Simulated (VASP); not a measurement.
# MgZn2O3 (I-4m2) in VASP: relaxation of cell and atoms with PBE

Aim: the relaxation of cell and atoms of MgZn2O3 with PBE.

Everything below comes from runs of VASP 6.6.1. Logs are shortened: lines on timing, memory, paths and dates and some standing lists are left out, and cuts for length are marked.

### 1 Starting point

It takes space group I-4m2 (No. 119, tetragonal). Conventional cell: a = 3.250 Å, b = 3.250 Å, c = 13.800 Å, α = 90.00°, β = 90.00°, γ = 90.00°. Around Mg (site symmetry -4m2) lie 4 O at 1.99 Å. Around Zn (site symmetry 2mm) lie 4 O at 1.99 Å. Around O (site symmetry -4m2) lie 4 Zn at 1.99 Å. O (site symmetry 2mm) is surrounded by 2 Mg at 1.99 Å and 2 Zn at 1.99 Å.

The cell was built by a generator and needn't be a form met in nature.

### 2 Relaxation of cell and atoms, PBE

The input, INCAR:

```
PREC = Normal
ENCUT = 520
EDIFF = 1E-4
ISMEAR = 0
SIGMA = 0.15
LREAL = False
LASPH = True
NELM = 60
ALGO = Fast
ISIF = 3
LWAVE = False
LCHARG = False
GGA = PE
IBRION = 2
NSW = 24
EDIFFG = -0.08
```

The input, KPOINTS:

```
regular mesh
0
Gamma
  6 6 6
```

The input, POSCAR:

```
MgZn2O3
1.0
   -1.6250000000      1.6250000000      6.9000000000
    1.6250000000     -1.6250000000      6.9000000000
    1.6250000000      1.6250000000     -6.9000000000
Mg Zn O
1 2 3
Direct
    0.0000000000      0.0000000000      0.0000000000
    0.6666700000      0.6666700000      0.0000000000
    0.3333300000      0.3333300000      0.0000000000
    0.7500000000      0.2500000000      0.5000000000
    0.0833300000      0.5833300000      0.5000000000
    0.4166700000      0.9166700000      0.5000000000
```

Potentials or basis: VASP PAW PBE potentials, release 64 (Mg, Zn, O).

Command:

```console
$ cat potpaw_PBE.64/Mg/POTCAR potpaw_PBE.64/Zn/POTCAR potpaw_PBE.64/O/POTCAR > POTCAR
$ mpirun -np 1 vasp_std > vasp.out
```

OUTCAR:

```text
PREC = Normal
   ENCUT = 520
   EDIFF = 1E-4
   ISMEAR = 0
   LREAL = False
   LASPH = True
   NELM = 60
   ISIF = 3
   GGA = PE
   IBRION = 2
   NSW = 24
   EDIFFG = -0.08

 ion  position               nearest neighbor table
   1  0.000  0.000  0.000-   5 1.99   6 1.99   5 1.99   6 1.99   3 3.25   2 3.25   2 3.25   2 3.25
                             3 3.25   3 3.25   2 3.25   3 3.25
   2  0.667  0.667  0.000-   4 1.99   4 1.99   5 1.99   5 1.99   1 3.25   1 3.25   1 3.25   1 3.25

   3  0.333  0.333  0.000-   4 1.99   4 1.99   6 1.99   6 1.99   1 3.25   1 3.25   1 3.25   1 3.25

   4  0.750  0.250  0.500-   3 1.99   2 1.99   3 1.99   2 1.99
   5  0.083  0.583  0.500-   1 1.99   1 1.99   2 1.99   2 1.99
   6  0.417  0.917  0.500-   1 1.99   1 1.99   3 1.99   3 1.99

  LATTYP: Found a body centered tetragonal cell.
 ALAT       =     3.2500000000
 C/A-ratio  =     4.2461538462

  Lattice vectors:

 A1 = (  -1.6250000000,   1.6250000000,   6.9000000000)
 A2 = (   1.6250000000,  -1.6250000000,   6.9000000000)
 A3 = (   1.6250000000,   1.6250000000,  -6.9000000000)

Analysis of symmetry for initial positions (statically):
=====================================================================
 Subroutine PRICEL returns:
 Original cell was already a primitive cell.

 Routine SETGRP: Setting up the symmetry group for a
 body centered tetragonal supercell.

 Subroutine GETGRP returns: Found  8 space group operations
 (whereof  8 operations were pure point group operations)
 out of a pool of 16 trial point group operations.

The static configuration has the point symmetry D_2d.

Analysis of symmetry for dynamics (positions and initial velocities):
=====================================================================
 Subroutine PRICEL returns:
 Original cell was already a primitive cell.

 Routine SETGRP: Setting up the symmetry group for a
 body centered tetragonal supercell.

 Subroutine GETGRP returns: Found  8 space group operations
 (whereof  8 operations were pure point group operations)
 out of a pool of 16 trial point group operations.

The dynamic configuration has the point symmetry D_2d.

 Subroutine INISYM returns: Found  8 space group operations
 (whereof  8 operations are pure point group operations),
 and found     1 'primitive' translations

----------------------------------------------------------------------------------------

                                     Primitive cell

  volume of cell :      72.8813

  direct lattice vectors                    reciprocal lattice vectors
    -1.625000000  1.625000000  6.900000000     0.000000000  0.307692308  0.072463768
     1.625000000 -1.625000000  6.900000000     0.307692308  0.000000000  0.072463768
     1.625000000  1.625000000 -6.900000000     0.307692308  0.307692308  0.000000000

  length of vectors
     7.272637073  7.272637073  7.272637073     0.316110034  0.316110034  0.435142635

  position of ions in fractional coordinates (direct lattice)
     0.000000000  0.000000000  0.000000000
     0.666670000  0.666670000  0.000000000
     0.333330000  0.333330000  0.000000000
     0.750000000  0.250000000  0.500000000
     0.083330000  0.583330000  0.500000000
     0.416670000  0.916670000  0.500000000

  ion indices of the primitive-cell ions
   primitive index   ion index
                 1           1
                 2           2
                 3           3
                 4           4
                 5           5
                 6           6

----------------------------------------------------------------------------------------

 KPOINTS: regular mesh

Automatic generation of k-mesh.
 Grid dimensions read from file:
 generate k-points for:    6    6    6

 Generating k-lattice:

  Cartesian coordinates                     Fractional coordinates (reciprocal lattice)
     0.000000000  0.051282051  0.012077295     0.166666667  0.000000000 -0.000000000
     0.051282051  0.000000000  0.012077295     0.000000000  0.166666667 -0.000000000
     0.051282051  0.051282051  0.000000000     0.000000000  0.000000000  0.166666667

  Length of vectors
     0.052685006  0.052685006  0.072523772

  Shift w.r.t. Gamma in fractional coordinates (k-lattice)
     0.000000000  0.000000000  0.000000000

 Subroutine IBZKPT returns following result:
 ===========================================

 Found     30 irreducible k-points:

 Following reciprocal coordinates:
            Coordinates               Weight
  0.000000  0.000000  0.000000      1.000000
  0.166667  0.000000  0.000000      8.000000
  0.333333  0.000000  0.000000      8.000000
  0.500000  0.000000  0.000000      4.000000
  0.166667  0.166667 -0.000000      8.000000
  0.333333  0.166667 -0.000000     16.000000
[... 16 lines left out ...]
 -0.333333 -0.333333  0.166667      8.000000
 -0.166667 -0.333333  0.166667      8.000000
 [... further k-points ...]
   k-points           NKPTS =     30   k-points in BZ     NKDIM =     30   number of bands    NBANDS=     26
   number of dos      NEDOS =    301   number of ions     NIONS =      6
   total plane-waves  NPLWV =  74088
   dimension x,y,z NGX =    42 NGY =   42 NGZ =   42
   dimension x,y,z NGXF=    84 NGYF=   84 NGZF=   84
   ions per type =               1   2   3
   NGX,Y,Z   is equivalent  to a cutoff of   9.60,  9.60,  9.60 a.u.
   NGXF,Y,Z  is equivalent  to a cutoff of  19.20, 19.20, 19.20 a.u.
 SYSTEM =  unknown system
   PREC   = normal    normal or accurate (medium, high low for compatibility)
   ISTART =      0    job   : 0-new  1-cont  2-samecut
   ICHARG =      2    charge: 1-file 2-atom 10-const
   ISPIN  =      1    spin polarized calculation?
   LNONCOLLINEAR =      F non collinear calculations
   LSORBIT =      F    spin-orbit coupling
   LASPH  =      T    aspherical Exc in radial PAW
   ENCUT  =  520.0 eV  38.22 Ry    6.18 a.u.  13.52 13.52 13.52*2*pi/ulx,y,z
   NELM   =     60;   NELMIN=  2; NELMDL= -5     # of ELM steps
   EDIFF  = 0.1E-03   stopping-criterion for ELM
   LREAL  =      F    real-space projection
   EDIFFG = -.8E-01   stopping-criterion for IOM
   NSW    =     24    number of steps for IOM
   IBRION =      2    ionic relax: 0-MD 1-quasi-New 2-CG
   NFREE  =      1    steps in history (QN), initial steepest desc. (CG)
   ISIF   =      3    stress and relaxation
   ISYM   =      2    0-nonsym 1-usesym 2-fastsym
   POTIM  = 0.5000    time-step for ionic-motion
   TEBEG  =    0.0;   TEEND  =   0.0 temperature during run
   PSTRESS=    0.0 pullay stress
   NELECT =      44.0000    total number of electrons
   NUPDOWN=      -1.0000    fix difference up-down
   EMIN   =  10.00;   EMAX   =-10.00  energy-range for DOS
   EFERMI =   0.00;   METHOD = LEGACY
   ISMEAR =     0;   SIGMA  =   0.15  broadening in eV -4-tet -1-fermi 0-gaus
   EFERMI_NEDOS =   21; number of points for ismear=-14 and -15
   IALGO  =     68    algorithm
   IMIX   =      4    mixing-type and parameters
     AMIX     =   0.40;   BMIX     =  1.00
     AMIX_MAG =   1.60;   BMIX_MAG =  1.00
  volume/ion in A,a.u.               =      12.15        81.97
  Fermi-wavevector in a.u.,A,eV,Ry     =   1.383632  2.614684 26.047486  1.914436
  Thomas-Fermi vector in A             =   2.508211
   LORBIT       =      0    0 simple, 1 ext, 2 COOP (PROOUT), +10 PAW based schemes
   GGA     = PE    functional components
   LHFCALC =     F    Hartree Fock is set to
   AEXX    =    0.0000 exact exchange contribution
   IVDW    =     0    specifies the selected vdW correction
   LEPSILON=     F    determine dielectric tensor
   LRPA    =     F    only Hartree local field effects (RPA)
 conjugate gradient relaxation of ions
 non-spin polarized calculation
 RMM-DIIS sequential band-by-band and
 Gauss-broadening in eV      SIGMA  =   0.15
  energy-cutoff  :      520.00
  volume of cell :       72.88
 maximum number of plane-waves:      1984
   NGX = 27   NGY = 27   NGZ = 27

--------------------------------------- Ionic step        1  -------------------------------------------

 number of electron      43.9999946 magnetization

 Free energy of the ion-electron system (eV)
  ---------------------------------------------------
  ext. energy  EPLUGINS =         0.00000000
  ---------------------------------------------------
  free energy    TOTEN  =       -29.57163760 eV

  energy without entropy =      -29.57163760  energy(sigma->0) =      -29.57163760

------------------------ aborting loop because EDIFF is reached ----------------------------------------

  FORCE on cell =-STRESS in cart. coord.  units (eV):
  Direction    XX          YY          ZZ          XY          YZ          ZX
  --------------------------------------------------------------------------------------
  -------------------------------------------------------------------------------------
  Total        1.0315653      1.0315653      0.7266630      0.0000000     -0.0000000      0.0000000
  in kB       22.6773081     22.6773081     15.9745198      0.0000000     -0.0000000      0.0000000
  external PRESSURE =      20.4430453 kB  Pullay stress =       0.0000000 kB
[... 145 lines left out ...]
  energy  without entropy=      -29.5840140249  energy(sigma->0) =      -29.58401402

--------------------------------------- Ionic step        5  -------------------------------------------

 number of electron      43.9999972 magnetization

 Free energy of the ion-electron system (eV)
  ---------------------------------------------------
  ext. energy  EPLUGINS =         0.00000000
  ---------------------------------------------------
  free energy    TOTEN  =       -29.58637289 eV

  energy without entropy =      -29.58637289  energy(sigma->0) =      -29.58637289

 E-fermi :   1.5662     XC(G=0): -10.3426

 val. band max:        0.9283539734   @ k =   0.0000   0.0000   0.0000
 cond. band min:       2.3099306460   @ k =   0.0000   0.0000   0.0000
 fundamental gap:      1.3815766725
 Fermi energy:         1.5661600892

 k-point     1 :       0.0000    0.0000    0.0000
  band No.  band energies     occupation
      1     -16.3913      2.00000
      2     -15.7740      2.00000
      3     -15.5997      2.00000
      4      -4.6718      2.00000
      5      -4.2454      2.00000
      6      -4.2048      2.00000
[... 685 lines left out ...]
     25       7.0467      0.00000
     26      10.3427      0.00000

 [... further k-points ...]
[... 5 lines left out ...]
  --------------------------------------------------------------------------------------
  -------------------------------------------------------------------------------------
  Total       -0.0204117     -0.0204117     -0.2075476      0.0000000      0.0000000      0.0000000
  in kB       -0.4423084     -0.4423084     -4.4974248      0.0000000      0.0000000      0.0000000
  external PRESSURE =      -1.7940139 kB  Pullay stress =       0.0000000 kB
[... 21 lines left out ...]
  FREE ENERGIE OF THE ION-ELECTRON SYSTEM (eV)
  ---------------------------------------------------
  free  energy   TOTEN  =       -29.5863728879 eV

  energy  without entropy=      -29.5863728879  energy(sigma->0) =      -29.58637289

 reached required accuracy - stopping structural energy minimisation
```

Wall time 5.4 min (1 thread of AMD EPYC 7R13 (Zen 3), shared host); peak memory 0.26 GiB.

What came out:

| Quantity | Value |
| --- | --- |
| Free energy | -29.5864 eV |
| Relaxed volume | 12.32 Å³/atom |
| Relaxed cell | a = 7.291 Å, b = 7.291 Å, c = 7.291 Å, α = 154.08°, β = 154.08°, γ = 36.98° |
| Space group after relaxing (to 0.05 Å) | I-4m2 (No. 119) |
| Energy gained by relaxing | 2.5 meV/atom |
| Ionic steps | 5 |
| Pressure after relaxing | -0.2 GPa |
| Largest force after relaxing | 0.076 eV/Å |
| Band gap on the k mesh | 1.38 eV, direct |

Forces in eV/Å, atoms in the order of the input:
```
Mg   0.000  0.000  0.000
Zn   0.000  0.000 -0.076
Zn   0.000  0.000  0.076
O    0.000  0.000  0.000
O    0.000  0.000 -0.053
O    0.000  0.000  0.053
```

Stress tensor (GPa, compression positive):
```
-0.04  0.00  0.00
 0.00 -0.04  0.00
 0.00  0.00 -0.45
```

The path:
```csv
step,energy change (eV),largest force (eV/Å),pressure (GPa),volume (Å³)
1,0.0000,0.3622,2.04,72.88
2,-0.0114,0.1095,-1.67,74.53
3,-0.0124,0.1347,-0.36,74.09
4,-0.0124,0.1176,-0.48,74.12
5,-0.0147,0.0763,-0.18,73.94
```

Final structure:
```
CELL_PARAMETERS angstrom
-1.63500 1.63500 6.91464
1.63500 -1.63500 6.91464
1.63500 1.63500 -6.91464
ATOMIC_POSITIONS crystal
Mg 0.00000 0.00000 0.00000
Zn 0.66650 0.66650 0.00000
Zn 0.33350 0.33350 0.00000
O 0.75000 0.25000 0.50000
O 0.08183 0.58183 0.50000
O 0.41817 0.91817 0.50000
```

Caveat: the k mesh is coarse (spacing up to 0.46 Å⁻¹), so the values aren't converged; the relaxation stopped at a loose force limit of 0.08 eV/Å, so its end isn't a converged minimum.
